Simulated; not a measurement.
Computed with an electronic-structure code, DFT PBE, scalar-relativistic, plane waves, PAW. Settings: cutoff 420 eV, Γ-centred meshes spaced at most about 0.3 Å⁻¹, and about 0.25 Å⁻¹ or finer for metals (2π included), Gaussian smearing. No spin polarisation.

Temperature and zero-point effects are left out.

Compare these two cells of Al₂B₂As, each relaxed at this level.

1. Space group Cmmm (No. 65), orthorhombic, a = 2.998 Å, b = 13.418 Å, c = 3.192 Å. Al has 6 B at 2.34–2.45 Å and 4 As at 2.93 Å; around B lie 2 B at 1.63 Å, 6 Al at 2.34–2.45 Å, 2 B at 3.00 Å and 1 As at 3.04 Å; As is surrounded by 8 Al at 2.93 Å, 2 As at 3.00 Å, 2 B at 3.04 Å and 2 As at 3.19 Å.

2. Space group P4/mmm (No. 123), tetragonal, a = 3.549 Å, c = 5.767 Å. Al on its first site has 8 B at 2.62 Å and 2 As at 2.88 Å; Al on its second site has 2 B at 2.12 Å and 4 As at 2.51 Å; B is surrounded by 1 B at 1.53 Å, 1 Al at 2.12 Å and 4 Al at 2.62 Å; As is surrounded by 4 Al at 2.51 Å and 2 Al at 2.88 Å.

Question: Which is lower in energy, and by how much?

Answer: Cell 1 is lower, by 268 meV/atom. Cell 1 has space group Cmmm (No. 65), 12.8 Å³/atom and no gap on its mesh; cell 2 has space group P4/mmm (No. 123), 14.5 Å³/atom and no gap. Counting As or B atoms around Al (for each partner element, those within 1.25 times its shortest distance or 1.15 times the sum of covalent radii, where it is the nearest in units of that sum or under 1.3; the shortest distance is added where it exceeds 1.18 times the sum of covalent radii; a slash parts the counts of unlike sites), cell 1 has Al 10 and cell 2 has Al 6/10 from 2.6 Å. Cell 1 holds B–B chains (shortest 1.63 Å); cell 2 holds B–B pairs (shortest 1.53 Å). The denser one is the lower, and pressure would at first widen the difference. Even the lower one lies +0.25 eV/atom against the reference forms of the elements (uncorrected), so neither is stable at this level. Both come from invented guesses.

Cells relaxed within their symmetry can be saddle points.
